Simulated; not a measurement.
## S started on an As site in zincblende GaAs, 64 atoms, charge +2

All numbers come from an electronic-structure code (PAW, plane waves, no spin–orbit coupling) at the single k point (¼, ¼, ¼) without its symmetry partners. The atoms were relaxed with PBEsol in a fixed cell; other functionals are single points on those atoms unless said otherwise. The valence top and gap of the host come from its small cell on a dense mesh, with the band extrema sought between the mesh points, lined up by the mean potential, PBEsol gap 0.42 eV, r²SCAN gap 0.99 eV. The charge correction uses an assumed dielectric constant of 12.9.

Relaxed structure:

```
CELL_PARAMETERS angstrom
11.32000 0.00000 0.00000
0.00000 11.32000 0.00000
0.00000 0.00000 11.32000
ATOMIC_POSITIONS crystal
Ga 0.99996 0.00007 0.00080
Ga 0.99938 0.99962 0.49981
Ga 0.99923 0.49942 0.00004
Ga 0.00023 0.49968 0.50036
Ga 0.49915 0.99949 0.99995
Ga 0.49939 0.00063 0.50021
Ga 0.49965 0.49989 0.00080
Ga 0.49864 0.49894 0.49937
Ga 0.24940 0.24963 0.00057
Ga 0.24971 0.25001 0.49985
Ga 0.25044 0.74996 0.99999
Ga 0.24863 0.74984 0.50051
Ga 0.74962 0.25055 0.00007
Ga 0.74958 0.24890 0.50056
Ga 0.74994 0.75018 0.00181
Ga 0.75053 0.75110 0.49968
Ga 0.24948 0.99984 0.25005
Ga 0.25037 0.99948 0.75047
Ga 0.25004 0.49920 0.25075
Ga 0.24861 0.49985 0.75045
Ga 0.74984 0.99950 0.25122
Ga 0.75014 0.00116 0.75097
Ga 0.74944 0.49981 0.24946
Ga 0.75102 0.49894 0.75134
Ga 0.99971 0.24977 0.25015
Ga 0.99929 0.25041 0.75059
Ga 0.99915 0.74991 0.25137
Ga 0.00095 0.75029 0.75088
Ga 0.49894 0.25006 0.25068
Ga 0.49959 0.24897 0.75044
Ga 0.49968 0.74983 0.24946
Ga 0.49887 0.75107 0.75097
As 0.12449 0.12500 0.12490
As 0.12440 0.12486 0.62508
As 0.12431 0.62503 0.12469
As 0.12417 0.62483 0.62462
As 0.62457 0.12473 0.12471
As 0.62426 0.12469 0.62469
As 0.62431 0.62485 0.12453
As 0.37442 0.37488 0.12435
As 0.37493 0.37554 0.62580
As 0.37448 0.87488 0.12467
As 0.37506 0.87404 0.62341
As 0.87436 0.37495 0.12473
As 0.87367 0.37540 0.62352
As 0.87473 0.87515 0.12521
As 0.87398 0.87450 0.62632
As 0.37415 0.12479 0.37456
As 0.37433 0.12499 0.87477
As 0.37504 0.62621 0.37529
As 0.37520 0.62357 0.87359
As 0.87445 0.12506 0.37469
As 0.87482 0.12533 0.87529
As 0.87312 0.62341 0.37570
As 0.87396 0.62672 0.87428
As 0.12425 0.37490 0.37455
As 0.12443 0.37485 0.87483
As 0.12448 0.87487 0.37465
As 0.12489 0.87531 0.87511
As 0.62552 0.37542 0.37528
As 0.62310 0.37560 0.87373
As 0.62308 0.87400 0.37556
As 0.62612 0.87431 0.87414
S 0.62379 0.62427 0.62421
```

Chemical potentials μ are those of reference phases of the elements at zero temperature by the same functional (the usual solids, diamond for C, grey Sn, and the molecules H2, N2, O2, F2, Cl2, Br2 and S8).

```tsv
functional	E(defect) − E(host) − Σ nμ + q·E_VBM (eV)	monopole (eV)	alignment (eV)	formation energy at E_F = VBM (eV)	moment (μB)	wall time, shared host
PBEsol	-0.36	0.56	-0.21	-0.01	0.6	6.2 s on NVIDIA GB200 (relaxation)
r²SCAN	-0.41	0.56	-0.20	-0.05	0.9	8 s on NVIDIA GB200
```

Task: How does the monopole term follow by hand for this cubic cell?

Result: q²·α·e²/(4πε₀)/(2εL) with the Madelung constant α = 2.837 and e²/4πε₀ = 14.40 eV·Å: 4 × 2.837 × 14.40 / (2 × 12.9 × 11.320) = 0.56 eV.

r²SCAN one-electron levels near the gap (the ten most localised at most), from the host's valence top, not corrected for the charge's images:

```csv
level (eV),spin,filling,atoms sharing it,element of the atom with most weight
-0.27,up,0.99,50.9,spread
-0.26,up,0.98,51.0,spread
-0.25,down,0.93,51.0,spread
-0.20,down,0.10,50.7,spread
```

The charge may sit partly in a band of the host, at the cell's one k point and not at the band edge; then the formation energy is too high and the charge correction doesn't apply as it stands.

All elements are taken at their own reference at once; growth conditions shift these energies, within the limits that competing phases set.

One k point and a cell of this size can leave errors of several tenths of an eV in such numbers.
